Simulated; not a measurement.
The cell is a computed one, relaxed with DFT PBE, scalar-relativistic, plane waves, PAW, from a structure search; it needn't be the ground state.

```xyz
7
Lattice="3.2891 1.8990 4.3601 -3.2891 1.8990 4.3601 0.0000 -3.7980 4.3601" Properties=species:S:1:pos:R:3 pbc="T T T"
Si    0.0000    0.0000    1.4955
Si    0.0000    0.0000   11.5848
Si    2.3670    0.3018    4.3601
Si   -1.4449    1.8990    4.3601
Si   -0.9221   -2.2008    4.3601
Ge    0.0000    0.0000    9.1526
Ge    0.0000    0.0000    3.9277
```

Kinematic powder pattern with Cu Kα radiation (1.5418 Å), neutral-atom form factors and the Lorentz–polarisation factor, no thermal motion; peaks from 8° to 90° over 1 % of the strongest.

Problem. List the peaks.

Solution. The strongest line lies at 27.11°.

| 2θ (°) | d (Å) | I (%) |
| --- | --- | --- |
| 16.98 | 5.223 | 3.4 |
| 20.37 | 4.360 | 64 |
| 20.68 | 4.296 | 51 |
| 27.11 | 3.289 | 100 |
| 32.16 | 2.783 | 1.5 |
| 34.15 | 2.626 | 24 |
| 34.34 | 2.611 | 30 |
| 37.84 | 2.377 | 41 |
| 41.42 | 2.180 | 3.8 |
| 42.55 | 2.125 | 3.6 |
| 44.29 | 2.045 | 29 |
| 47.17 | 1.927 | 32 |
| 47.90 | 1.899 | 43 |
| 50.21 | 1.817 | 4.6 |
| 50.77 | 1.798 | 2.3 |
| 51.47 | 1.776 | 12 |
| 52.56 | 1.741 | 21 |
| 55.25 | 1.663 | 38 |
| 55.91 | 1.645 | 12 |
| 58.75 | 1.572 | 1.1 |
| 59.13 | 1.562 | 4.2 |
| 60.13 | 1.539 | 3.1 |
| 60.26 | 1.536 | 4.4 |
| 65.15 | 1.432 | 3.4 |
| 65.86 | 1.418 | 2.2 |
| 66.22 | 1.411 | 7.5 |
| 69.50 | 1.353 | 12 |
| 70.89 | 1.329 | 1.9 |
| 72.60 | 1.302 | 3.4 |
| 72.71 | 1.300 | 1.4 |
| 73.96 | 1.282 | 8.0 |
| 74.42 | 1.275 | 6.6 |
| 76.09 | 1.251 | 2.6 |
| 76.65 | 1.243 | 12 |
| 78.87 | 1.214 | 1.3 |
| 79.43 | 1.206 | 7.7 |
| 80.31 | 1.196 | 4.1 |
| 80.86 | 1.189 | 3.3 |
| 82.50 | 1.169 | 14 |
| 83.82 | 1.154 | 1.2 |
| 85.78 | 1.133 | 4.9 |
| 86.75 | 1.123 | 1.9 |
| 87.20 | 1.118 | 6.5 |
| 89.36 | 1.096 | 5.3 |

One of the runs behind this, the PBE cell relaxation (7 atoms in its input), took 1.9 min of wall time on one thread of Intel Xeon at 2.5 GHz (Skylake/Cascade Lake), with a peak memory of 0.47 GiB. Launch command: `dft run input.yaml --threads 1 --pin off --max-ram 2560MiB --backend cpu --events-out ev --progress --plain --runs-dir out`. The host was shared, and the program was a development build.
